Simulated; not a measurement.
An input:

```yaml
crystal:
  lattice:
    - [3.0396372405, 0.0, 0.0]
    - [0.0, 3.0396372405, 0.0]
    - [0.0, 0.0, 3.0396372405]
  atoms:
    - { symbol: Zr, position: [0.0, 0.0, 0.0] }
hamiltonian:
  xc: blyp
  pseudopotentials:
    kind: paw
    paw:
      Zr: "pseudopotentials/Zr.paw"
basis:
  ecutwfc: 420
  fft_grid_basis: typed
kpoints:
  mp_grid: { grid: [12, 12, 12], shift: [0, 0, 0] }
magnetization:
  spin_polarized: false
scf:
  occupations: { method: fermi_dirac, width: 0.1 }
  lower_state_search: "off"
output:
  stress: true
```

Output

```
Engine: dft, aarch64-unknown-linux-gnu
Pseudopotentials: kind: paw
Pseudopotential: Zr, paw, valence charge 12, recommended cutoff 420 eV (normal) 
Functional definition: BLYP
  parameter beta = 0.0042
  parameter a = 0.04918
  parameter b = 0.132
  parameter c = 0.2533
  parameter d = 0.349
  exchange = b88_x(beta = beta)
  correlation = lyp_c(a = a, b = b, c = c, d = d)
Crystal: 1 atoms, lattice volume = 28.084 Å³
Basis set: ecut = 420 eV, 515 PW (Γ), exchange–correlation on 48×48×48 points (8 copies of the dense FFT grid, shifted against one another)
Bands: 10, of which v1, the nominal top of the filled ones, is band 6 counted from 1 (5 counted from 0)
Symmetry: 48 space group operations
Space group: Pm-3m (ITA 221), of the structure as read, at distance tolerance 3.0e-5 Å
k-points: 84 of 1728
Non-local potential: Zr, projectors of the file, l = 0: 3, l = 1: 2, l = 2: 2, l = 3: 2
PAW form: soft (Blöchl's): semilocal exchange-correlation on the pseudo side does not see the compensation charge
PAW frozen core: Zr, regenerated for the run's functional, and the local potential with it (the file was generated under x = pbe(κ = 0.804, μ = 0.2195149727645171), c = pbe(β = 0.06672455060314922))
PAW one-centre angular grid: Zr, 590 points (default); XC on 64 Gauss nodes
Initial density: superposition of atomic densities (neutral atoms: chi_scale 0, normalization atom), corrected by the library's trained network
Initial wavefunctions: pseudopotential atomic-orbital guess
Functional: x = b88, c = lyp
SCF iter   1: F=—  HF=-4195.763148 eV  |F-HF|=—  |Δ(HF+E_count)|=         —  Δρ=9.40e-3  dr2=4.60e-2  ethr=1.77e-3  ⟨swp⟩=5.0  Hψ=4740  notcnv=0
SCF iter   2: F=—  HF=-4195.754747 eV  |F-HF|=—  |Δ(HF+E_count)|=   8.40e-3  Δρ=5.58e-3  dr2=1.67e-2  ethr=3.83e-4  ⟨swp⟩=1.1  Hψ=1517  notcnv=0
SCF iter   3: F=—  HF=-4195.752269 eV  |F-HF|=—  |Δ(HF+E_count)|=   2.48e-3  Δρ=6.95e-4  dr2=1.34e-4  ethr=1.39e-4  ⟨swp⟩=2.0  Hψ=1344  notcnv=0
SCF iter   4: F=—  HF=-4195.752405 eV  |F-HF|=—  |Δ(HF+E_count)|=   1.36e-4  Δρ=1.15e-4  dr2=2.72e-6  ethr=1.11e-6  ⟨swp⟩=2.4  Hψ=1238  notcnv=0
SCF iter   5: F=—  HF=-4195.752408 eV  |F-HF|=—  |Δ(HF+E_count)|=   2.72e-6  Δρ=1.86e-5  dr2=1.32e-7  ethr=2.27e-8  ⟨swp⟩=2.8  Hψ=1416  notcnv=0
SCF iter   6: F=-4195.752408 eV  HF=-4195.752408 eV  |F-HF|=1.84e-10  |Δ(HF+E_count)|=   3.90e-8  Δρ=2.18e-6  dr2=7.76e-10  ethr=8.33e-10  ⟨swp⟩=4.0  Hψ=2598  notcnv=0
SCF 1 converged in 6 iterations: F = -4195.752408 eV  dr2 = 7.76e-10
SCF converged after 6 iterations
Free energy (F): -4195.752408 eV
Harris-Foulkes:  -4195.752408 eV  (|F-HF|=1.84e-10)
Internal energy: -4195.679141 eV  (E = F + TS)
E sigma→0 (E₀):  -4195.715774 eV
Entropy (-TS):   -0.073267 eV (-73.267 meV/atom)
Fermi energy:    11.391154 eV
--- Per-component energies (eV) ---
  E_band       = -126.252860
  E_kinetic    = 331.556529
  E_local      = -754.606245  (includes V_loc(G=0)·N_el)
  E_nonlocal   = 82.291099
  E_hartree    = 240.456130
  E_xc         = -157.615644
  E_vxc        = -185.531007  (∫ρ·V_xc dr)
  E_paw        = -2970.082505  (= ΣΔE_a)
  E_vpaw       = -80.874845  (= ΣTr[D̂ρ^β])
  E_aug_tail   = 0.000027  (compensation charges beyond the density's cutoff)
  E_ewald      = -967.759430
  E_core_change = 0.080898  (= ΣΔE_core)
  E_smearing   = -0.073267  (= −TS)
  E_closure    = -0.000000  (closes the sum)
  Σ components = -4195.752408   (vs F -4195.752408, Δ=0.00e0)
--- Stress (GPa, compression-positive) ---
       -3.829086      -0.000000       0.000000
       -0.000000      -3.829086       0.000000
        0.000000       0.000000      -3.829086
  P = ⅓ Tr σ = -3.8291 GPa (-38.291 kbar)
```

Run time: the BLYP equation of state behind this took 1.1 s on 2 threads of Arm Neoverse V1. The host was shared with other jobs. The program was a development build.
